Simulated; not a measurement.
**Th2N3 (La2O3 type): equation of state**

An exercise on one series of results from a longer session: the logs are not shown, and one member is left open.

Program: an electronic-structure code. Level of theory: DFT PBE, scalar-relativistic, plane waves, PAW. These are calculated values, not measurements.

1 further run of the same task is left out (it didn't finish).

## The starting structure

Symmetry: P-3m1, No. 164, trigonal system. Conventional cell: a = 3.915 Å, b = 3.915 Å, c = 6.144 Å, α = 90.00°, β = 90.00°, γ = 120.00°. Th (site symmetry 3m) is surrounded by 7 N at 2.36 to 2.73 Å. N (site symmetry -3m) has 6 Th at 2.73 Å as nearest neighbours. N (site symmetry 3m) has 4 Th at 2.36 to 2.41 Å as nearest neighbours.

Structure file:

```cif
data_structure
_symmetry_space_group_name_H-M 'P-3m1'
_symmetry_Int_Tables_number 164
_cell_length_a 3.9154
_cell_length_b 3.9154
_cell_length_c 6.1444
_cell_angle_alpha 90.000
_cell_angle_beta 90.000
_cell_angle_gamma 120.000
_cell_volume 81.58
loop_
_atom_site_label
_atom_site_type_symbol
_atom_site_symmetry_multiplicity
_atom_site_Wyckoff_symbol
_atom_site_fract_x
_atom_site_fract_y
_atom_site_fract_z
_atom_site_occupancy
Th1 Th 2 d 0.33333 0.66667 0.24913 1
N1 N 1 a 0.00000 0.00000 0.00000 1
N2 N 2 d 0.33333 0.66667 0.64157 1
```

This cell comes from an earlier session at PBE: 16.315 Å³/atom at 0.00 GPa, on a 8×8×6 mesh.

Volume factors to run: 0.980, 1.020, 0.960, 1.040, 1.070, 1.100, 0.945.

The first run:

Input file input.yaml:

```yaml
crystal:
  lattice:
    - [3.8891222347, -1.0e-10, 0.0]
    - [-1.9445611173, 3.3680786538, 0.0]
    - [0.0, 0.0, 6.1031747391]
  atoms:
    - { symbol: Th, position: [0.3333333333, 0.6666666667, 0.2491310152] }
    - { symbol: Th, position: [0.6666666667, 0.3333333333, 0.7508689848] }
    - { symbol: "N", position: [0.0, 0.0, 0.0] }
    - { symbol: "N", position: [0.3333333333, 0.6666666667, 0.6415662668] }
    - { symbol: "N", position: [0.6666666667, 0.3333333333, 0.3584337332] }
basis:
  ecutwfc: 420
  ecutrho_ratio: 4
kpoints:
  mp_grid: { grid: [8, 8, 6] }
hamiltonian:
  xc: pbe
scf:
  occupations: { method: gaussian, width: 0.05 }
output:
  forces: true
  stress: true
  eigenvalues: true
relax:
  f_tol: 0.01
  max_steps: 40
  cell: { stress_tol: 0.1, fix: [volume] }
```

Started as:

```bash
dft run input.yaml --threads 4 --pin off --max-ram 8192MiB --backend cpu --events-out ev --progress --plain --runs-dir out
```

Among the steps run: Volume × 0.980; Scaling the volume by 1.020; Scaling the volume by 0.960; At 1.040 of the relaxed volume; Scaling the volume by 1.070; At 1.100 of the relaxed volume; Scaling the volume by 0.945.

One of the session's tables, all rows but one given; the rest of the session is left out.

It belongs to the step «Energy and pressure against volume». 

```
volume (Å³/atom)  energy (meV/atom)  pressure (GPa)
          15.418              24.16            9.10
          15.663              12.43            6.36
          15.989               3.00            3.02
          16.315               0.00            0.00
          16.642               2.88           -2.75
          16.968              11.09           -5.22
          17.457                  ?               ?
          17.947              62.30          -11.22
```

Estimate the missing values for volume (Å³/atom) = 17.457.

Worked estimate for «energy (meV/atom)». A straight line through the neighbours (16.968, 11.09) and (17.947, 62.30) gives 11.09 + (62.30 − 11.09) × (17.457 − 16.968) / (17.947 − 16.968) = 36.67; a parabola fitted to 3 rows on both sides gives 31.69.

As computed: energy (meV/atom): 32.15; pressure (GPa): -8.45. In «energy (meV/atom)» the line misses by +4.52 and the parabola by -0.46.

Wall-clock times with 5 atoms in the input, where recorded: PBE fixed-volume relaxation (7 runs), 7.7 to 13 s each; PBE single point, 15 s. They ran on 4 threads of Arm Neoverse V2. The times give a sense of scale, and aren't a controlled comparison. The hosts were shared, so the times are rough. The program was a development build.
